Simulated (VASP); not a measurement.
The system is TaSiH4.

```
CELL_PARAMETERS angstrom
3.00186 0.00000 0.00000
-1.50093 2.59969 0.00000
0.00000 0.00000 6.10836
ATOMIC_POSITIONS crystal
Ta 0.00000 0.00000 0.00000
Si 0.00000 0.00000 0.50000
H 0.33333 0.66667 0.83257
H 0.33333 0.66667 0.16743
H 0.66667 0.33333 0.83257
H 0.66667 0.33333 0.16743
```

The cell was built by a generator and needn't be a form met in nature.

The cell isn't the ideal one: species swapped into the TaVB4 type (P6/mmm, No. 191).

```yaml
Program: VASP 6.6.1
Task: relaxation of cell and atoms
Functional: PBE
Potentials_or_basis: VASP PAW PBE potentials, release 64 (Ta_pv, Si, H)
Cutoff: 600 eV
k_mesh: 15 × 15 × 6
Occupations: gaussian, width 0.1 eV
Spin: no spin polarisation
```

At the start: pressure 0.5 GPa; volume 7.94 Å³/atom.

**Question.** How do energy, volume and symmetry change on relaxing?

**Answer.** Over 8 steps the energy falls by 2.6 meV/atom and the volume is 7.84 Å³/atom (-1.3 %); space group P6/mmm (No. 191, to 0.05 Å).

Step by step:
```
step  energy change (eV)  largest force (eV/Å)  pressure (GPa)  volume (Å³)
   1              0.0000                0.1618            0.49        47.67
   2             -0.0059                0.1091           -0.58        47.84
   3             -0.0081                0.0566           -1.60        48.01
   4             -0.0125                0.0442           -0.98        47.65
   5             -0.0152                0.0163            0.51        46.84
   6             -0.0155                0.0231            0.15        47.04
   7             -0.0157                0.0113            0.03        47.05
   8             -0.0158                0.0022           -0.11        47.07
```

Final structure:
```
CELL_PARAMETERS angstrom
3.00797 0.00000 0.00000
-1.50398 2.60498 0.00000
0.00000 0.00000 6.00688
ATOMIC_POSITIONS crystal
Ta 0.00000 0.00000 0.00000
Si 0.00000 0.00000 0.50000
H 0.33333 0.66667 0.82597
H 0.33333 0.66667 0.17403
H 0.66667 0.33333 0.82597
H 0.66667 0.33333 0.17403
```

Timing: the PBE cell relaxation behind this (6 atoms in its input) needed 2.1 min of wall time on one MPI rank of Intel Xeon 6975P-C (Granite Rapids). Command: `mpirun -np 1 vasp_std > vasp.out`. The host was shared, so the time is rough.
